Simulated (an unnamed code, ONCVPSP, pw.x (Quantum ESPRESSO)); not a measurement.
Equation-of-state test of one ONCV potential (hydrogen)

| Property | Result |
| --- | --- |
| Element | hydrogen (H) |
| Generator | ONCVPSP 4.0.1 |
| Type | optimised norm-conserving Vanderbilt (ONCV) |
| Functional | PBE |
| Relativity | scalar-relativistic |
| Frozen core | none |
| Valence charge | 1 |
| Reference configuration | 1s1 |
| Partial waves | 1s: rc 1.35 bohr, ncon 3, nbas 6, qcut 6.1 1/bohr, 2 projectors, debl 3.4 Ha; p scattering state at 0.11 Ha: rc 1.10 bohr, ncon 4, nbas 9, qcut 8.3 1/bohr, 2 projectors, debl 3.5 Ha |
| Local potential | polynomial inside 0.90 bohr (lpopt 5, dvloc0 0 Ha) |
| Core correction | none |

Atomic tests: cutoffs needed: 12 Ha and 16 Ha (the cutoffs (Ha) at which the residual kinetic energy of the hardest occupied pseudo-wave falls to 1 and 0.1 mHa per electron); ghost test: no bound ghost flagged; no localised positive-energy state flagged.

Crystal test: fcc H in pw.x 7.5, no spin, 18³ k-points, Fermi–Dirac smearing 0.01 Ry, cutoffs 40/160 Ry. The reference is all-electron LAPW (unnamed code) with the same functional, mesh and smearing; V0 and B0 come from Birch–Murnaghan fits to the pressures at five volumes. Errors are pseudo minus all-electron; Δ is the rms difference of the E(V) curves that follow from these fits, minima aligned, over ±6 % about the mean V0. Mesh and smearing are coarse, so the numbers serve the comparison and aren't converged zero-temperature values; the lattice is a test structure that the element need not adopt.

```
V (Å³/atom)  P all-electron (GPa)  P pseudo (GPa)
      2.826                  5.78            5.07
      2.901                  2.63            1.97
      2.975                 -0.20           -0.80
      3.049                 -2.74           -3.30
      3.124                 -5.03           -5.55
```

All-electron: a0 = 2.282 Å (V0 = 2.97 Å³/atom), B0 = 107.9 GPa.

Pseudopotential: mean pressure error (GPa): -0.61; a0 (Å): 2.277; a0 error (%): -0.19; B0 error (%): +0.0; Δ (meV/atom): 0.4.

Problem. At the middle volume, how do free energy and pressure move when the wave cutoff is lowered (ecutrho kept at four times it)?

Solution.

```tsv
cutoff (Ry)	shift of F (meV/atom)	shift of P (GPa)
18	+90.9	-10.98
24	+23.6	-4.16
32	+1.9	-0.62
```

The run at the middle volume (195 k-points, 3 iterations) took about 2.1 s on one core of a shared host (Intel(R) Xeon(R) Processor @ 2.60GHz, 24 threads, 32 GiB, load 18).
